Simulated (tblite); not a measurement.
**GFN1-xTB (tblite) on SnTe: a test of settings**

Aim: start from a run with usual settings and see what each changed setting does to the results.

Method: GFN1-xTB (tblite), atoms fixed, no spin polarisation, in tblite 0.8.0.

## (1) The system as given

It takes space group Pmn2_1 (No. 31, orthorhombic). The conventional cell has a = 4.494 Å, b = 29.417 Å, c = 4.724 Å, α = 90.00°, β = 90.00°, γ = 90.00°. Sn (site symmetry m) is surrounded by 3 Te at 2.90 to 3.04 Å. Te (site symmetry m) is surrounded by 3 Sn at 2.90 to 3.04 Å.

Structure file:

```
Sn Te
1.0
     4.72394    0.00000    0.00000
     0.00000    4.49377    0.00000
     0.00000    0.00000   29.41682
Sn Te
2 2
Cartesian
  0.3949 0.0000 10.8879
  2.7568 2.2469 8.1121
  2.4395 2.2469 10.9981
  0.0775 0.0000 8.0019
```

The cell holds a single layer (puckered monolayer (GeS type)) with vacuum along c; the form is built, and need not be the compound's stable one.

## (2) The reference run

Input file run.py:

```python
import json
from ase import Atoms
from ase.build import make_supercell
from ase.units import Bohr, GPa, Hartree
from tblite.interface import Calculator

atoms = Atoms(['Sn', 'Te', 'Sn', 'Te'],
              cell=[[4.723944, -0.0, 0.0], [-0.0, 4.493773, 0.0], [0.0, 0.0, 29.416824]],
              scaled_positions=[[0.083585, -0.0, 0.370127], [0.516415, 0.5, 0.37387], [0.583585, 0.5, 0.275762], [0.016415, 0.0, 0.272019]],
              pbc=True)
cluster = make_supercell(atoms, [[2, 0, 0], [0, 2, 0], [0, 0, 1]])
calc = Calculator('GFN1-xTB', cluster.numbers, cluster.positions / Bohr, lattice=cluster.cell[:] / Bohr, periodic=cluster.pbc)
calc.set('temperature', 0.02 / Hartree)
calc.set('max-iter', 150)
res = calc.singlepoint()
levels = res.get('orbital-energies') * Hartree
nv = round(res.get('orbital-occupations').sum() / 2)
cells = len(cluster) // len(atoms)
out = {'energy_per_cell': res.get('energy') * Hartree / cells, 'homo': levels[nv - 1], 'lumo': levels[nv],
       'stress': (-res.get('virial') * Hartree / cluster.get_volume() / GPa).tolist(), 'charges': res.get('charges')[:len(atoms)].tolist(), 'electrons': 2 * nv / cells}
json.dump(out, open('results.json', 'w'))
for key, value in out.items():
    print(key, value)
```

Command:

```
> python run.py
```

The program printed:

```text
------------------------------------------------------------
  cycle        total energy    energy error   density error
------------------------------------------------------------
      1     -51.12387104235  -5.1061054E+01   3.0651937E-01
      2     -51.18001530518  -5.6144263E-02   1.0017165E-01
      3     -51.20042919807  -2.0413893E-02   8.9263062E-02
      4     -51.20399273705  -3.5635390E-03   8.7439489E-04
      5     -51.20399602125  -3.2842030E-06   4.5939022E-04
      6     -51.20399609397  -7.2720589E-08   3.3636435E-05
      7     -51.20399609669  -2.7192115E-09   5.2101105E-07
------------------------------------------------------------

 total:                                   0.238 sec
energy_per_cell -348.33292594430566
homo -8.81361072363221
lumo -6.564583201204094
stress [[-1.8346913376537792, 5.263573062939441e-09, 3.6249852965434723e-07], [5.263573039097633e-09, -1.6508225872400604, -2.6947269590311167e-08], [3.6249852965623865e-07, -2.6947269601574793e-08, -1.6622042089406948]]
charges [0.13198994177098225, -0.13198894535919758, 0.13198915260432315, -0.13199037437040834]
electrons 20.0
```

It took 1.2 s on 1 thread of Arm Neoverse N1, shared host; peak memory 0.097 GiB.

Gap 2.25 eV. The 16 atoms of the cluster fold only a few k-points onto the zone centre, so gap and energy may not be converged in the cluster's size.

## (3) Change: accuracy = 0.01

run.py, as its differences from that of step 2:

```diff
@@ -14,2 +14,3 @@
 calc.set('max-iter', 150)
+calc.set('accuracy', 0.01)
 res = calc.singlepoint()
```

Command:

```
> python run.py
```

The program printed:

```text
------------------------------------------------------------
  cycle        total energy    energy error   density error
------------------------------------------------------------
      1     -51.12387104235  -5.1061054E+01   3.0651937E-01
      2     -51.18001530518  -5.6144263E-02   1.0017165E-01
      3     -51.20042919807  -2.0413893E-02   8.9263062E-02
      4     -51.20399273705  -3.5635390E-03   8.7439489E-04
      5     -51.20399602125  -3.2842030E-06   4.5939022E-04
      6     -51.20399609397  -7.2720589E-08   3.3636435E-05
      7     -51.20399609669  -2.7192115E-09   5.2101105E-07
      8     -51.20399609669  -2.4158453E-12   2.0988193E-07
      9     -51.20399609669  -4.3343107E-13   6.9516712E-08
------------------------------------------------------------

 total:                                   0.247 sec
energy_per_cell -348.3329259443251
homo -8.813611872848742
lumo -6.564582848987704
stress [[-1.8346911554892593, 5.263605895334661e-09, -1.2743802540759839e-08], [5.263605919180062e-09, -1.6508224172625905, -2.6947390716249252e-08], [-1.2743802527514259e-08, -2.6947390723160396e-08, -1.6622038752599888]]
charges [0.13199036278681542, -0.13199019107977766, 0.13198992565529097, -0.13199005044704745]
electrons 20.0
```

Run time: 1.2 s. Hardware: 1 thread of Arm Neoverse N1, shared host; peak memory 0.097 GiB.

Against the reference run the gap moves by 0.00 eV and the energy by 0.0 meV/atom.

## (4) Change: accuracy = 10.0

run.py, as its differences from that of step 3:

```diff
@@ -14,3 +14,3 @@
 calc.set('max-iter', 150)
-calc.set('accuracy', 0.01)
+calc.set('accuracy', 10.0)
 res = calc.singlepoint()
```

Command:

```
> python run.py
```

The program printed:

```text
------------------------------------------------------------
  cycle        total energy    energy error   density error
------------------------------------------------------------
      1     -51.12387105608  -5.1061054E+01   3.0651937E-01
      2     -51.18001531696  -5.6144261E-02   1.0017165E-01
      3     -51.20042920537  -2.0413888E-02   8.9263063E-02
      4     -51.20399274418  -3.5635388E-03   8.7439493E-04
      5     -51.20399602839  -3.2842038E-06   4.5939022E-04
      6     -51.20399610111  -7.2720653E-08   3.3636438E-05
------------------------------------------------------------

 total:                                   0.196 sec
energy_per_cell -348.3329259743556
homo -8.813576496921963
lumo -6.564608926084047
stress [[-1.8347241377153698, 5.262860442743136e-09, -1.9372980970827934e-07], [5.262860406033385e-09, -1.6508535440946481, -2.6938257704727708e-08], [-1.937298097116864e-07, -2.6938257705394145e-08, -1.6622650243692463]]
charges [0.13194432271147055, -0.13194416661773484, 0.1319432688463389, -0.1319430641966154]
electrons 20.0
```

It took 1.2 s on 1 thread of Arm Neoverse N1, shared host; peak memory 0.097 GiB.

Against the reference run the gap moves by 0.00 eV and the energy by 0.0 meV/atom.

## (5) Change: method = IPEA1-xTB

run.py, as its differences from that of step 4:

```diff
@@ -11,6 +11,5 @@
 cluster = make_supercell(atoms, [[2, 0, 0], [0, 2, 0], [0, 0, 1]])
-calc = Calculator('GFN1-xTB', cluster.numbers, cluster.positions / Bohr, lattice=cluster.cell[:] / Bohr, periodic=cluster.pbc)
+calc = Calculator('IPEA1-xTB', cluster.numbers, cluster.positions / Bohr, lattice=cluster.cell[:] / Bohr, periodic=cluster.pbc)
 calc.set('temperature', 0.02 / Hartree)
 calc.set('max-iter', 150)
-calc.set('accuracy', 10.0)
 res = calc.singlepoint()
```

Command:

```
> python run.py
```

The program printed:

```text
------------------------------------------------------------
  cycle        total energy    energy error   density error
------------------------------------------------------------
      1     -50.32655774146  -5.0277466E+01   2.6382184E-01
      2     -50.37095939873  -4.4401657E-02   1.3576029E-01
      3     -50.37860384637  -7.6444476E-03   8.4767612E-02
      4     -50.38210881983  -3.5049735E-03   2.0502302E-03
      5     -50.38211829770  -9.4778728E-06   3.9174377E-04
      6     -50.38211839126  -9.3564545E-08   2.4997672E-05
      7     -50.38211839273  -1.4687345E-09   3.5643187E-07
------------------------------------------------------------

 total:                                   0.372 sec
energy_per_cell -342.74181807750574
homo -9.183741567934552
lumo -7.128704158781232
stress [[-0.7349820014012168, 6.611781698218539e-13, -2.937549465678833e-13], [6.612208297209118e-13, -0.062036342229631135, -1.8693536301701066e-13], [-2.9375559819195124e-13, -1.8693188381563327e-13, -2.3462240592571826]]
charges [0.10368463685599788, -0.10368463685862422, 0.10368463685905638, -0.1036846368566296]
electrons 20.0
```

It took 1.4 s on 1 thread of Arm Neoverse N1, shared host; peak memory 0.096 GiB.

Totals of another method or basis aren't compared here.

## (6) Change: mixer-damping = 1.0

run.py, as its differences from that of step 5:

```diff
@@ -11,5 +11,6 @@
 cluster = make_supercell(atoms, [[2, 0, 0], [0, 2, 0], [0, 0, 1]])
-calc = Calculator('IPEA1-xTB', cluster.numbers, cluster.positions / Bohr, lattice=cluster.cell[:] / Bohr, periodic=cluster.pbc)
+calc = Calculator('GFN1-xTB', cluster.numbers, cluster.positions / Bohr, lattice=cluster.cell[:] / Bohr, periodic=cluster.pbc)
 calc.set('temperature', 0.02 / Hartree)
 calc.set('max-iter', 150)
+calc.set('mixer-damping', 1.0)
 res = calc.singlepoint()
```

Command:

```
> python run.py
```

The program printed:

```text
------------------------------------------------------------
  cycle        total energy    energy error   density error
------------------------------------------------------------
      1     -51.12387104235  -5.1061054E+01   3.0651937E-01
      2     -50.52703334379   5.9683770E-01   4.8979604E-01
      3     -51.12355500998  -5.9652167E-01   1.8236087E-01
      4     -51.20390865560  -8.0353646E-02   4.7162877E-03
      5     -51.20399394864  -8.5293044E-05   1.3581028E-03
      6     -51.20399609598  -2.1473377E-06   1.2970214E-05
      7     -51.20399609390   2.0835529E-09   1.9072994E-05
------------------------------------------------------------

 total:                                   0.237 sec
energy_per_cell -348.3329259253203
homo -8.813588554344372
lumo -6.564589973380616
stress [[-1.8346938699505464, 5.259989776558596e-09, 8.166160928992701e-06], [5.2599897640767906e-09, -1.6508249233869496, -2.6544237514431106e-08], [8.166160928994971e-06, -2.6544237516800644e-08, -1.6622087110514367]]
charges [0.13193677020012007, -0.13194917817489626, 0.1319931360103865, -0.13199824844177846]
electrons 20.0
```

Wall time 1.2 s (1 thread of Arm Neoverse N1, shared host); peak memory 0.097 GiB.

Against the reference run the gap moves by 0.00 eV and the energy by 0.0 meV/atom.

## (7) Change: cluster = 1x1x1

run.py, as its differences from that of step 6:

```diff
@@ -10,3 +10,3 @@
               pbc=True)
-cluster = make_supercell(atoms, [[2, 0, 0], [0, 2, 0], [0, 0, 1]])
+cluster = make_supercell(atoms, [[1, 0, 0], [0, 1, 0], [0, 0, 1]])
 calc = Calculator('GFN1-xTB', cluster.numbers, cluster.positions / Bohr, lattice=cluster.cell[:] / Bohr, periodic=cluster.pbc)
@@ -14,3 +14,2 @@
 calc.set('max-iter', 150)
-calc.set('mixer-damping', 1.0)
 res = calc.singlepoint()
```

Command:

```
> python run.py
```

The program printed:

```text
------------------------------------------------------------
  cycle        total energy    energy error   density error
------------------------------------------------------------
      1     -12.82452815417  -1.2808824E+01   2.4862215E-01
      2     -12.84278918077  -1.8261027E-02   5.7627595E-02
      3     -12.84570782986  -2.9186491E-03   3.6119252E-02
      4     -12.84577707041  -6.9240551E-05   3.5329499E-04
      5     -12.84577721288  -1.4246886E-07   1.6166190E-04
      6     -12.84577721407  -1.1854020E-09   4.8555588E-06
------------------------------------------------------------

 total:                                   0.056 sec
energy_per_cell -349.5514025550469
homo -9.259755973969401
lumo -6.168681351225709
stress [[-3.8244691836147173, 5.3474611685940925e-09, -9.55338513722068e-08], [5.347461220260184e-09, -2.429212232346927, -5.488607483562037e-08], [-9.553385136160967e-08, -5.488607483364727e-08, 0.36905162662811614]]
charges [0.1238807970389472, -0.12388093817330614, 0.1238808515902237, -0.12388071045585869]
electrons 20.0
```

Run time: 1.1 s. Hardware: 1 thread of Arm Neoverse N1, shared host; peak memory 0.096 GiB.

Against the reference run the gap moves by +0.84 eV and the energy by -304.6 meV/atom. One cell at the zone centre alone can't describe the crystal.

## (8) Change: cluster = 3x3x1

run.py, as its differences from that of step 7:

```diff
@@ -10,3 +10,3 @@
               pbc=True)
-cluster = make_supercell(atoms, [[1, 0, 0], [0, 1, 0], [0, 0, 1]])
+cluster = make_supercell(atoms, [[3, 0, 0], [0, 3, 0], [0, 0, 1]])
 calc = Calculator('GFN1-xTB', cluster.numbers, cluster.positions / Bohr, lattice=cluster.cell[:] / Bohr, periodic=cluster.pbc)
```

Command:

```
> python run.py
```

The program printed:

```text
------------------------------------------------------------
  cycle        total energy    energy error   density error
------------------------------------------------------------
      1     -115.3739934562  -1.1523265E+02   2.5387908E-01
      2     -115.4592840428  -8.5290587E-02   8.2932218E-02
      3     -115.4891351173  -2.9851074E-02   7.5197993E-02
      4     -115.4952433667  -6.1082494E-03   6.2626504E-04
      5     -115.4952485282  -5.1615285E-06   4.7097347E-04
      6     -115.4952487639  -2.3573118E-07   2.1676486E-05
      7     -115.4952487668  -2.8819613E-09   7.2337991E-07
------------------------------------------------------------

 total:                                   0.737 sec
energy_per_cell -349.19842201933983
homo -8.871334926614491
lumo -6.386457626688064
stress [[-2.988618591069385, 3.0232967981221564e-09, 3.158076791936843e-08], [3.0232967805388166e-09, -2.8592589603262497, -1.4327798653723336e-08], [3.1580767921891554e-08, -1.4327798652935926e-08, -0.8194842140496097]]
charges [0.10585130444115795, -0.10585302803990405, 0.10585264959949442, -0.10585465851101691]
electrons 20.0
```

Run time: 1.7 s. Hardware: 1 thread of Arm Neoverse N1, shared host; peak memory 0.11 GiB.

Against the reference run the gap moves by +0.24 eV and the energy by -216.4 meV/atom. Another cluster folds other k-points onto the zone centre, and changes which images the real-space sums reach.

## (9) What moved

| change | ends | gap (eV) | energy (meV/atom) | pressure (GPa) | time |
| --- | --- | --- | --- | --- | --- |
| none | converged | 2.25 | 0 | – | 1.2 s |
| accuracy = 0.01 | converged | 0.00 | 0.0 | – | 1.2 s |
| accuracy = 10.0 | converged | 0.00 | 0.0 | – | 1.2 s |
| method = IPEA1-xTB | converged | -0.19 | – | – | 1.4 s |
| mixer-damping = 1.0 | converged | 0.00 | 0.0 | – | 1.2 s |
| cluster = 1x1x1 | converged | +0.84 | -304.6 | – | 1.1 s |
| cluster = 3x3x1 | converged | +0.24 | -216.4 | – | 1.7 s |

The first row holds values, the others changes from it. Keys are the program's: temperature in eV (tblite) or K (CP2K), cutoffs in Ry, CUTOFP in Å. Among the numerical settings, cluster = 1x1x1 moves the energy most (-304.6 meV/atom). The changed runs test settings; they are no properties of the crystal.
